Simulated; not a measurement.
CuO:

```
Cu O
1.0
     0.00000    2.32725    2.32725
     2.32725    0.00000    2.32725
     2.32725    2.32725    0.00000
Cu O
1 1
Direct
  0.00000 0.00000 0.00000
  0.25000 0.25000 0.25000
```

Measurements of this composition are mostly on another form, of space group No. 15.

```yaml
Program: an electronic-structure code
Task: relaxation of cell and atoms
Functional: RPBE
Potentials_or_basis: built-in PAW
Cutoff: "420 eV (not typed: the program's choice for these potentials)"
k_mesh: 10 × 10 × 10
Occupations: fermi-dirac, width 0.05 eV
Spin: no spin polarisation
```

At the start: volume 12.60 Å³/atom.

Q: Where does the relaxation end?

A: It ends after 7 steps and the volume is 12.01 Å³/atom (-4.7 %); space group F-43m (No. 216, to 0.05 Å).

The path:
| step | energy change (eV) | largest force (eV/Å) | volume (Å³) |
| --- | --- | --- | --- |
| 1 | 0.0000 | 0.0000 | 25.21 |
| 2 | -0.0156 | 0.0000 | 24.67 |
| 3 | -0.0234 | 0.0000 | 24.02 |
| 4 | -0.0233 | 0.0000 | 24.07 |
| 5 | -0.0201 | 0.0000 | 24.07 |
| 6 | -0.0202 | 0.0000 | 24.03 |
| 7 | -0.0201 | 0.0000 | 24.03 |

Final structure:
```xyz
2
Lattice="0.0000 2.2904 2.2904 2.2904 0.0000 2.2904 2.2904 2.2904 0.0000" Properties=species:S:1:pos:R:3 pbc="T T T"
Cu    0.0000    0.0000    0.0000
O     1.1452    1.1452    1.1452
```

Caveat: the plane-wave basis is chosen anew once the cell has moved, so the energies of steps on either side of that aren't comparable; the pressure holds a Pulay correction of +0.6 GPa for the finite cutoff; an odd number of electrons without spin polarisation forces a metal; a magnetic or distorted state may lie lower; the run has no spin polarisation; the PAW data sets come from PBE, with cores solved anew for the run's functional, which leaves a small shift of forces and pressure.

Timing: the RPBE cell relaxation behind this (2 atoms in its input) needed 8.9 s of wall time on 2 threads of Arm Neoverse V1, with a peak memory of 0.26 GiB. Command: `dft run input.yaml --threads 2 --pin off --max-ram 5632MiB --backend cpu --events-out ev --progress --plain --runs-dir out`. The host was shared, and the program was a development build.
